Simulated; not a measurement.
Level of theory: DFT PBE, scalar-relativistic, plane waves, PAW. All cells share a 420 eV cutoff and Γ-centred k meshes spaced at most about 0.3 Å⁻¹ (about 0.25 or finer for metals, 2π included). No spin polarisation in the final relaxations.

Temperature and zero-point effects are left out.

Two relaxed structures of SiB5:

1.

```
CELL_PARAMETERS angstrom
0.00000 2.77780 2.77780
2.77780 0.00000 2.77780
2.77780 2.77780 0.00000
ATOMIC_POSITIONS crystal
Si 0.00000 0.00000 0.00000
B 0.25000 0.25000 0.25000
B 0.62212 0.62212 0.62212
B 0.13365 0.62212 0.62212
B 0.62212 0.13365 0.62212
B 0.62212 0.62212 0.13365
```

2.

```
CELL_PARAMETERS angstrom
4.37355 0.00000 0.00000
-2.18677 3.78761 0.00000
0.00000 0.00000 2.82145
ATOMIC_POSITIONS crystal
Si 0.00000 0.00000 0.00000
B 0.33333 0.66667 0.00000
B 0.66667 0.33333 0.00000
B 0.50000 0.00000 0.50000
B 0.50000 0.50000 0.50000
B 0.00000 0.50000 0.50000
```

Question: Which would you expect to be lower, and how large is the difference?

Answer: Cell 2 is lower, by 258 meV/atom. Cell 1 has space group F-43m (No. 216), 7.1 Å³/atom and no gap on its mesh; cell 2 has the CaCu5 type, space group P6/mmm (No. 191), 7.8 Å³/atom and no gap. Counting B atoms around Si (those within 1.25 times the shortest such distance or 1.15 times the sum of covalent radii; the shortest distance is added where it is long for a bond), cell 1 has Si 16 from 2.3 Å and cell 2 has Si 18 from 2.5 Å. Cell 1 and cell 2 both hold B–B bonds in all directions. The lower one is the more open, so pressure narrows the difference. Even the lower one lies +1.21 eV/atom against the reference forms of the elements (uncorrected), so neither is stable at this level. Both come from invented guesses. A third cell relaxed alike, in P-6m2, lies 0.76 eV/atom below the lower of the two.

A magnetic state wasn't ruled out in cells without spin, among them F-43m, P6/mmm. Cells relaxed within their symmetry can be saddle points.

Cost: 3 of the runs behind this (PBE cell relaxation; inputs of 6 atoms) took 30 to 53 s of wall time each, on one thread of Arm Neoverse V2. Launch command: `dft run input.yaml --threads 1 --pin off --max-ram 2560MiB --backend cpu --events-out ev --progress --plain --runs-dir out`. The hosts were shared, and the program was a development build.
